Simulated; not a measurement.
Cs, fcc: geometry optimisation

Method: DFT, RPBE, plane waves (420 eV) with PAW, scalar-relativistic. The PAW files were generated under PBE, with cores re-solved for the functional.

k-point mesh 7×7×7, Fermi-Dirac smearing 0.1 eV, no spin polarisation. Cell and atoms relax.

Starting structure:

```yaml
crystal:
  lattice:
    - [0.0, 3.8081113733, 3.8081113733]
    - [3.8081113733, 0.0, 3.8081113733]
    - [3.8081113733, 3.8081113733, 0.0]
  atoms:
    - { symbol: Cs, position: [0.0, 0.0, 0.0] }
hamiltonian:
  xc: rpbe
  pseudopotentials:
    kind: paw
    paw:
      Cs: "pseudopotentials/Cs.paw"
basis:
  ecutwfc: 420
  fft_grid_basis: typed
kpoints:
  mp_grid: { grid: [7, 7, 7], shift: [0, 0, 0] }
magnetization:
  spin_polarized: false
scf:
  occupations: { method: fermi_dirac, width: 0.1 }
relax:
  max_steps: 60
  f_tol: 0.01
  cell: {}
output:
  write_density: true
  write_potential: true
  elf: true
  volumetric_format: npy
```

Q: The pressure at the start is 0.4 GPa. By how much does the volume change?

A: From 110.45 to 131.02 Å³ per atom, 18.6 %. The final cell has a = 8.062 Å.

Q: How much energy does the relaxation gain?

A: 22.7 meV per atom.

Path of the relaxation (the plane waves are chosen anew near the end, which can shift the energy a little):

| step | E − E(final) (meV/atom) | V (Å³/atom) | P (GPa) | max force (eV/Å) |
| --- | --- | --- | --- | --- |
| 0 | 22.72 | 110.448 | 0.39 | 0.000 |
| 1 | 19.24 | 111.958 | 0.35 | 0.000 |
| 2 | 0.62 | 128.099 | 0.05 | 0.000 |
| 3 | 0.13 | 131.023 | 0.01 | 0.000 |
| 4 | 0.00 | 131.023 | 0.01 | 0.000 |

Cost: the RPBE relaxation behind this needed 3.9 s of wall time on 2 threads of Arm Neoverse V2, with a peak memory of 0.36 GiB. Launch command: `dft run input.yaml --threads 2 --pin off --max-ram 5120MiB --backend cpu --events-out ev --progress --plain --runs-dir out`. The host was shared with other jobs. The program was a development build.
